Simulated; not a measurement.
Runs of the program on CrB. It takes space group Fm-3m (No. 225, cubic). The conventional cell has a = 4.159 Å, b = 4.159 Å, c = 4.159 Å, α = 90.00°, β = 90.00°, γ = 90.00°. Cr (site symmetry m-3m) has 6 B at 2.08 Å as nearest neighbours. B (site symmetry m-3m) is surrounded by 6 Cr at 2.08 Å. The cell was built by a generator and needn't be a form met in nature.

| level | gap on the mesh (eV) | pressure (GPa) | moment (μB) | relaxed volume (Å³/atom) |
| --- | --- | --- | --- | --- |
| r2SCAN | none | 0.0 | 0.49 | (b) |
| r2SCAN+rVV10 | none | 0.0 | 0.47 | (a) |
| r2SCAN+D3(BJ)-ATM | none | 0.0 | 0.47 | 8.86 |
| r2SCAN+D4 | none | 0.0 | 0.46 | 8.83 |
| r2SCAN+D3(BJ) | none | 0.0 | 0.46 | 8.81 |

Alike in all rows: task relaxation of cell and atoms; potentials or basis built-in PAW; spin collinear, ferromagnetic start; cell relaxed; k mesh 11 × 11 × 11; cutoff (eV) 500; smearing fermi-dirac 0.05 eV.

Task: Fill in the values left out.

Result: (a) 8.87; (b) 8.92.

Caveats: the magnetic or orbital state may not be the lowest; the plane-wave basis is chosen anew once the cell has moved, so the energies of steps on either side of that aren't comparable; a cell with one magnetic atom can't hold antiferromagnetic order, which such compounds often take; the PAW data sets come from PBE, with cores solved anew for the run's functional, which leaves a small shift of forces and pressure; pairwise dispersion overbinds metals, which lowers pressure and volume (some runs); the dispersion damping was fitted for another functional or another form of the correction (some runs).

A gap of «none» marks a metal or a gap under the smearing width.

Cost: 5 timed runs behind this (inputs of 2 atoms) took 23 to 28 s of wall time each (median 25 s), on 2 threads of Arm Neoverse V1. Of these: r2SCAN cell relaxation, 23 s; r2SCAN+D3(BJ) cell relaxation, 24 s; r2SCAN+D4 cell relaxation, 28 s. Launch command: `dft run input.yaml --threads 2 --pin off --max-ram 5632MiB --backend cpu --events-out ev --progress --plain --runs-dir out`. This isn't a like-for-like benchmark. The hosts were shared, so the times are rough. The program was a development build.
